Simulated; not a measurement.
The elements of this relaxed trial crystal are hidden behind letters.

```
lattice vectors (Å)
   5.8677    0.0000    0.0000
   0.0000    5.8677    0.0000
   0.0000    0.0000    5.8677
fractional positions
X 0.7418 0.7418 0.2582
X 0.7418 0.2582 0.7418
X 0.2582 0.7418 0.7418
X 0.2582 0.2582 0.2582
Z 0.0000 0.0000 0.0000
Q 0.0000 0.5000 0.5000
Q 0.5000 0.0000 0.5000
Q 0.5000 0.5000 0.0000
```

These are results of DFT PBE, scalar-relativistic, plane waves, PAW, not measurements. The final run on the 8-atom cell used 420 eV, a Γ-centred 6×6×6 mesh, 0.10 eV smearing and no spin polarisation.

```
Space group                              : P-43m (No. 215)
Conventional cell                        : a = 5.868 Å
Volume per atom                          : 25.25 Å³
Density                                  : 5.14 g/cm³
Formation energy                         : −0.28 eV/atom
Gap on the 6×6×6 mesh of the 8-atom cell : 0 eV (the bands meet within 0.015 eV)
```

Energies are uncorrected and count from the elements' standard states at the same level.

**Question.** X is a p-block element of period 4, Z is a p-block element of period 5 and Q is a p-block element of period 4. Which elements are they?

**Answer.** X = Ga, Z = Sb, Q = As, so the formula is Ga4SbAs3. Density times volume gives a mean mass of 5.14 × 25.25/1.6605 = 78.2 u per atom, and this set has 78.2 u. Around Ga lie 3 As at 2.51 Å and 1 Sb at 2.62 Å; Sb is surrounded by 4 Ga at 2.62 Å; around As lie 4 Ga at 2.51 Å. Other sets within the hints have nearly the same mass, so mass alone doesn't settle it; this one was computed.

Spin–orbit coupling, which can matter for Sb, is left out. The zero gap may come from the functional, which often closes small gaps. A later test with randomly moved atoms came back to the same energy, though modes that don't fit the test's cell weren't probed.

Wall times with 8 atoms in the input, where recorded: PBE single point, 23 s; PBE cell relaxation (2 runs), 93 s to 2.4 min each. They ran on one thread of Intel Xeon at 2.5 GHz (Skylake/Cascade Lake). Launch command: `dft run input.yaml --threads 1 --pin off --max-ram 2560MiB --backend cpu --events-out ev --progress --plain --runs-dir out`. The times give a sense of scale, and aren't a controlled comparison. The hosts were shared, so the times are rough. The program was a development build.
